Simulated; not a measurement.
input.yaml

```yaml
crystal:
  lattice:
    - [14.0, 0.0, 0.0]
    - [0.0, 14.4, 0.0]
    - [0.0, 0.0, 14.8]
  atoms:
    - { symbol: Th, position: [0.5, 0.5, 0.5], spin: 4.0 }
  symmetry: { detect: false, time_reversal: true }
hamiltonian:
  xc: pbe
  pseudopotentials:
    kind: paw
    paw:
      Th: "pseudopotentials/Th.paw"
basis:
  ecutwfc: 420
  fft_grid_basis: typed
kpoints:
  mp_grid: { grid: [1, 1, 1], shift: [0, 0, 0] }
magnetization:
  spin_polarized: true
scf:
  occupations: { method: fermi_dirac, width: 0.01 }
```

Terminal output

```
Warning: where an SCF of this run starts from atoms to list the orders of its open shells, Th (site 0, from 0) starts with 0.37 μB on its 5f shell and 1.63 μB on its 6d shell, in the place of the 4.00 μB that the deck gives it: its open shells can hold no more by Hund's first rule. To start from spheres of the given moment, type scf.initial_density.shell_occupations: []
Engine: dft, x86_64-unknown-linux-gnu
Pseudopotentials: kind: paw
Pseudopotential: Th, paw, valence charge 12, recommended cutoff 420 eV (normal) 
Functional definition: PBE
  parameter kappa = 0.804
  parameter beta = 0.06672455060314922
  exchange = pbe_x(kappa = kappa, mu = beta*pi^2/3)
  correlation = pbe_c(beta = beta)
Crystal: 1 atoms, lattice volume = 2983.680 Å³
Basis set: ecut = 420 eV, 58327 PW (Γ)
Bands: 12, of which v1, the nominal top of the filled ones, is band 6 counted from 1 (5 counted from 0)
Symmetry: 1 space group operations
k-points: 1
Non-local potential: Th, projectors of the file, l = 0: 3, l = 1: 2, l = 2: 2, l = 3: 3
PAW form: soft (Blöchl's): semilocal exchange-correlation on the pseudo side does not see the compensation charge
PAW one-centre angular grid: Th, 590 points (default); XC on 64 Gauss nodes
Initial density: superposition of atomic densities (neutral atoms: chi_scale 0, normalization atom)
Starting moments: Σ|m| = 4 μB on 1 of 1 site
Initial wavefunctions: pseudopotential atomic-orbital guess
Functional: x = pbe(κ = 0.804, μ = 0.2195149727645171), c = pbe(β = 0.06672455060314922)
iter 1 solved again at ethr=3.67e-6 eV; its pass at ethr=3.10e-3 eV (dr2=4.40e-4 eV) is discarded
SCF iter   1: F=—  HF=-13227.026818 eV  |F-HF|=—  |Δ(HF+E_count)|=         —  Δρ=2.34e-4 (↑2.34e-4 ↓1.22e-4)  dr2=5.07e-4  dr2_m=8.33e-4  M=2.000 μB ∫|m|=2.000 μB  β_m=0.65  ethr=3.67e-6  ⟨swp⟩=5.5  Hψ=692  notcnv=0
Mixer restart at iter 1: flushing history
automatic band count: the SCF goes on with 16 bands, as 12 were too few: the levels above may hold too much charge
automatic band count: the SCF goes on with 24 bands, as 16 were too few: the levels above may hold too much charge
spin=Collinear: Resta preconditioning applied to the charge; magnetization (m = ρ↑ − ρ↓) channel mixes plain (no charge-response kernel on spin).
SCF iter   2: F=—  HF=-13227.030064 eV  |F-HF|=—  |Δ(HF+E_count)|=   3.25e-3  Δρ=1.42e-4 (↑1.42e-4 ↓6.06e-5)  dr2=2.95e-4  dr2_m=2.50e-4  M=2.000 μB ∫|m|=2.000 μB  β_m=0.65  ethr=3.67e-6  ⟨swp⟩=7.5  Hψ=137  notcnv=0
SCF iter   3: F=—  HF=-13227.033869 eV  |F-HF|=—  |Δ(HF+E_count)|=   3.81e-3  Δρ=1.06e-3 (↑1.06e-3 ↓1.63e-5)  dr2=3.32e-2  dr2_m=7.78e-3  M=2.000 μB ∫|m|=2.000 μB  β_m=0.43  ethr=2.46e-6  ⟨swp⟩=4.5  Hψ=125  notcnv=0  recentre
...
SCF iter  46: F=—  HF=-13227.372401 eV  |F-HF|=—  |Δ(HF+E_count)|=   1.37e-5  Δρ=7.12e-5 (↑7.12e-5 ↓1.42e-5)  dr2=1.61e-4  dr2_m=3.77e-5  M=2.000 μB ∫|m|=2.357 μB  ethr=4.22e-7  ⟨swp⟩=1.0  Hψ=139  notcnv=0
Mixer restart at iter 46: flushing history
iteration 46: the SCF's residuals had fallen too slowly under its mixing. It goes on by minimising its free energy, and can end on another state than longer mixing would; under `scf.algorithm: density_mixing` no SCF does so, but by `scf.convergence.dm_fallback`
SCF iter  47: F=—  HF=-13227.373956 eV  |F-HF|=—  |Δ(HF+E_count)|=   1.56e-3  Δρ=4.01e-5 (↑4.01e-5 ↓2.62e-5)  dr2=2.36e-5  dr2_m=2.41e-5  M=2.000 μB ∫|m|=2.337 μB  ethr=4.22e-7  ⟨swp⟩=18.5  Hψ=496  notcnv=0
SCF iter  48: F=—  HF=-13227.376903 eV  |F-HF|=—  |Δ(HF+E_count)|=   2.95e-3  Δρ=2.41e-5 (↑2.41e-5 ↓2.39e-5)  dr2=5.64e-5  dr2_m=7.63e-6  M=2.000 μB ∫|m|=2.335 μB  ethr=1.97e-7  ⟨swp⟩=13.5  Hψ=406  notcnv=0
SCF iter  49: F=—  HF=-13227.377200 eV  |F-HF|=—  |Δ(HF+E_count)|=   2.97e-4  Δρ=1.08e-5 (↑1.08e-5 ↓4.70e-6)  dr2=3.88e-6  dr2_m=1.07e-6  M=2.000 μB ∫|m|=2.332 μB  ethr=1.97e-7  ⟨swp⟩=12.0  Hψ=349  notcnv=0
SCF iter  50: F=—  HF=-13227.377211 eV  |F-HF|=—  |Δ(HF+E_count)|=   1.13e-5  Δρ=2.13e-6 (↑2.13e-6 ↓1.24e-6)  dr2=2.19e-7  dr2_m=3.83e-8  M=2.000 μB ∫|m|=2.332 μB  ethr=3.23e-8  ⟨swp⟩=7.0  Hψ=272  notcnv=0
SCF iter  51: F=—  HF=-13227.377212 eV  |F-HF|=—  |Δ(HF+E_count)|=   9.29e-7  Δρ=7.00e-7 (↑7.00e-7 ↓4.04e-7)  dr2=3.20e-8  dr2_m=4.60e-9  M=2.000 μB ∫|m|=2.332 μB  ethr=8.33e-10  ⟨swp⟩=4.0  Hψ=205  notcnv=0
SCF iter  52: F=-13227.377213 eV  HF=-13227.377213 eV  |F-HF|=1.61e-9  |Δ(HF+E_count)|=   1.60e-7  Δρ=3.00e-7 (↑3.00e-7 ↓1.70e-7)  dr2=2.49e-9  dr2_m=9.82e-10  M=2.000 μB ∫|m|=2.332 μB  ethr=2.67e-10  ⟨swp⟩=3.0  Hψ=183  notcnv=0
SCF iter  53: F=-13227.377213 eV  HF=-13227.377213 eV  |F-HF|=1.61e-9  |Δ(HF+E_count)|=  3.64e-12  Δρ=3.00e-7 (↑3.00e-7 ↓1.70e-7)  dr2=2.49e-9  dr2_m=9.82e-10  M=2.000 μB ∫|m|=2.332 μB  ethr=2.08e-11  ⟨swp⟩=1.0  Hψ=134  notcnv=0
SCF 1 converged in 53 iterations: F = -13227.377213 eV  dr2 = 2.49e-9
iteration 53: the least curvature of the free energy that was read at this close is 0.002 (0.104 in the run's own bands): near zero (its residual is 0.006), and the free energy falls along no way that was tried (none was if the reading's last walks met no value under 0.05)
SCF converged after 53 iterations
Stability not told: the SCF's own minimisation came to no verdict on its close, and a probe of this close did not settle it; the lowest value that the minimisation read is 3.3e-2 (residual 5.6e-3): no lower mode is shown, and none is ruled out
Magnetization: 2.0000 μB (7.0000 up, 5.0000 down)
Absolute magnetization: 2.3451 μB (∫|ρ↑−ρ↓|, with the PAW one-centre terms)
Spin contamination: 0.1309 ħ² per cell (⟨S²⟩ above its minimum at these occupations)
Per-site moments (μB) at R_I (Å): [(1.999963187028051, 5.775)]
Free energy (F): -13227.377213 eV
Harris-Foulkes:  -13227.377213 eV  (|F-HF|=1.61e-9)
Internal energy: -13227.377213 eV  (E = F + TS)
E sigma→0 (E₀):  -13227.377213 eV
Fermi energy:    -2.870737 eV
--- Per-component energies (eV) ---
  E_band       = -235.279774
  E_kinetic    = 216.822482
  E_local      = -1544.823788  (includes V_loc(G=0)·N_el)
  E_nonlocal   = 164.204919
  E_hartree    = 572.100824
  E_xc         = -380.480982
  E_vxc        = -166.294774  (∫ρ·V_xc dr)
  E_paw        = -12051.027992  (= ΣΔE_a)
  E_vpaw       = -49.390311  (= ΣTr[D̂ρ^β])
  E_aug_tail   = -0.000001  (compensation charges beyond the density's cutoff)
  E_ewald      = -204.172675
  E_smearing   = -0.000000  (= −TS)
  E_closure    = 0.000000  (closes the sum)
  Σ components = -13227.377213   (vs F -13227.377213, Δ=0.00e0)
--- Band table (eV) ---
  k-point 0 ↑: bands = ["-44.5378", "-22.4215", "-22.4211", "-22.3624", "-4.1766", "-3.0749", "-3.0743", "-2.6654", "-2.6651", "-2.6466", "-2.6407", "-2.6406", "-2.6317", "-2.5459", "-2.4824", "-2.4822", "-2.4057", "-1.1023", "-0.9993", "-0.9972", "-0.0607", "0.5410", "0.5928", "0.8374"]
  k-point 0 ↓: bands = ["-44.1196", "-21.9609", "-21.9606", "-21.5007", "-3.6695", "-2.4806", "-2.4704", "-2.3505", "-2.3500", "-2.1847", "-2.1073", "-2.1071", "-2.0517", "-2.0515", "-1.8968", "-1.5565", "-1.5558", "-0.8354", "-0.8342", "-0.4381", "-0.0059", "0.5918", "0.6364", "0.8957"]
```

Launched by

```sh
dft run input.yaml --threads 4 --pin off --max-ram 10240MiB --backend cpu --events-out ev --progress --plain --runs-dir out
```

On 4 threads of Intel(R) Xeon(R) Platinum 8259CL CPU @ 2.50GHz (Skylake/Cascade Lake) (shared host) this took about 460 s of wall time and 860 s of CPU time.
